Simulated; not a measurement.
## Notes on ThB$_{6}$

```
B Th
1.0
     4.07667   -0.01931    0.00154
    -0.01931    4.07707    0.01477
     0.00154    0.01477    4.06542
B Th
6 1
Direct
  0.22011 0.49882 0.47345
  0.48756 0.21873 0.46168
  0.80492 0.48966 0.46780
  0.48858 0.84999 0.52470
  0.50335 0.52072 0.20051
  0.51948 0.51659 0.82947
  0.02013 0.00251 0.00206
```

Method: r2SCAN, no spin polarisation; PAW, plane waves to 500 eV, 5×5×5 (shifted by 0.5, 0, 0.5 steps) mesh, cold occupations (width 0.0297 eV), atoms fixed.

**Forces.** The largest is on B6: 5.42 eV/Å, components (-0.20, 0.70, -5.38). It makes 171° with the line to a nearest neighbour, B5 at 1.51 Å, pointing away from it.
**Charges.** Bader charges in e: Th +2.06, B -0.57 to +0.41. In the mean Th gives up most and B takes most. There are 2 density maxima away from the nuclei.
**Formation energy.** -0.30 eV an atom against the elements' usual phases (free molecules for gases, crystals otherwise, with no correction for O₂ or N₂), so it is bound against them; other compounds may still compete. Relaxing would lower it.
**Electronic structure.** It is a metal, with about 1.8 states/eV a cell as the mean within 0.25 eV of the Fermi level, mostly B p (43 %), Th f (34 %) and Th d (17 %).
**Stress.** The pressure is 11.0 GPa (compression positive), so with the atoms held at these fractions the cell would first expand; the forces are large, so a full relaxation may end otherwise. The principal stresses 4.5, 9.9, 18.8 GPa differ, so its shape would change too.

Origin: a known structure type with other elements, at an estimated volume, so it need not be a known compound. Caveats: the k mesh is coarse if the cell is a metal; atoms or cell far from equilibrium.

The run behind this (7 atoms in its input) took 2.4 min on one thread (processor not recorded). The program was a development build.
